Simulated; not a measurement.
Polymorphs of ScAl4N

Level of theory: DFT PBE, scalar-relativistic, plane waves, PAW. All cells share a 420 eV cutoff and Γ-centred k meshes spaced at most about 0.3 Å⁻¹ (about 0.25 or finer for metals, 2π included). Spin is collinear in cells that carry moments; the others ran without spin or lost their moments.

Energies over the elements count from the elements' standard structures at the same level (N₂ as a molecule), with no fitted energy shifts.

These are static total energies at zero pressure. Only the structures computed here compete, so a lower one can exist. Another magnetic order may lie lower.

Invented guesses were relaxed alike, and ends that match in structure, energy and magnetic state were merged. ΔE counts from the first row. Coordination counts Al or Sc atoms around N (for each partner element, those within 1.25 times its shortest distance or 1.15 times the sum of covalent radii, where it is the nearest in units of that sum or under 1.3; a plus sign parts groups by distance over the sum of covalent radii; the shortest distance is added where it exceeds 1.18 times the sum of covalent radii). The ends were matched against large subsets of the Crystallography Open Database and the Materials Project, so a missing match doesn't prove that a structure is unreported.

```tsv
#	reached from	type and space group	atoms	Å³/atom	coordination	ΔE (meV/atom)	gap on mesh (eV)	moments	in databases
1	SmCu4Pd type (R3m)	R3m (No. 160)	6	16.5	N 3+3+1	0	0.00	none	no match
2	CeAlNi4 type (P-6m2)	P-6m2 (No. 187)	6	16.9	N 6	62	0.00	none	no match
3	random cell	F-43m (No. 216)	6	21.5	N 4	155	0.00	none	no match
4	GdFeNi4 type (Amm2)	Amm2 (No. 38)	6	19.9	N 3	234	0.00	none	no match
5	BaSrGa4 type (P6/mmm)	P6/mmm (No. 191)	6	16.5	N 2	442	0.00	none	no match
6	LaCeRh4 type (F-43m)	F-43m (No. 216)	6	17.0	N 4 from 3.2 Å	615	0.00	none	no match
7	LaCuNi4 type (P-6m2)	P-6m2 (No. 187)	6	19.2	N 3 from 2.9 Å	832	0.00	parallel, 0.9 μB, with smaller opposite ones on Sc	no match
```

The lowest: Space group R3m (No. 160), trigonal, a = 5.362 Å, c = 11.902 Å. Around Sc lie 10 Al at 2.90–3.07 Å, 3 N at 3.10 Å and 3 Al at 3.28 Å; around Al on a site of symmetry m lie 1 N at 1.92 Å, 5 Al at 2.64–2.85 Å, 3 Sc at 2.99–3.07 Å and 2 Al at 3.10 Å; Al on a site of symmetry 3m has 3 Al at 2.85 Å, 1 Sc at 2.90 Å, 6 Al at 3.10 Å, 3 Sc at 3.28 Å and 3 N at 3.36 Å; N is surrounded by 3 Al at 1.92 Å, 3 Sc at 3.10 Å, 3 Al at 3.24 Å, 3 Al at 3.36 Å and 1 Sc at 3.74 Å. Its energy over the elements is −0.01 eV/atom. The formation energy is too near zero to say whether this cell lies below the elements. An observed structure of this formula, if there is one, may be missing.

```yaml
crystal:
  lattice:
    - [2.68105, 1.54790, 3.96750]
    - [-2.68105, 1.54790, 3.96750]
    - [0.00000, -3.09581, 3.96750]
  atoms:
    - { symbol: Sc, position: [0.00245, 0.00245, 0.00245] }
    - { symbol: Al, position: [0.39299, 0.88552, 0.39299] }
    - { symbol: Al, position: [0.39299, 0.39299, 0.88552] }
    - { symbol: Al, position: [0.88552, 0.39299, 0.39299] }
    - { symbol: Al, position: [0.75910, 0.75910, 0.75910] }
    - { symbol: N, position: [0.31695, 0.31695, 0.31695] }
```

The second: Space group P-6m2 (No. 187), hexagonal, a = 6.464 Å, c = 2.804 Å. Around Sc lie 2 Sc at 2.80 Å; Al on a site of symmetry -6m2 has 6 Al at 2.62 Å and 2 Al at 2.80 Å; around Al on a site of symmetry mm2 lie 2 N at 2.07 Å, 4 Al at 2.62–2.63 Å and 2 Al at 2.80 Å; N has 6 Al at 2.07 Å. Counting Al or Sc atoms around N, the first has N 3+3+1 and the second has N 6. Cells relaxed within their symmetry can be saddle points.

```xyz
6
Lattice="6.4637 0.0000 0.0000 -3.2319 5.5978 0.0000 0.0000 0.0000 2.8037" Properties=species:S:1:pos:R:3 pbc="T T T"
Sc    3.2319    1.8659    0.0000
Al    0.0000    3.7318    0.0000
Al    1.9150    4.8375    1.4019
Al   -1.9150    4.8375    1.4019
Al    0.0000    1.5206    1.4019
N     0.0000    0.0000    0.0000
```

Some candidate types were left out of the draw beforehand, so a known form may be missing.
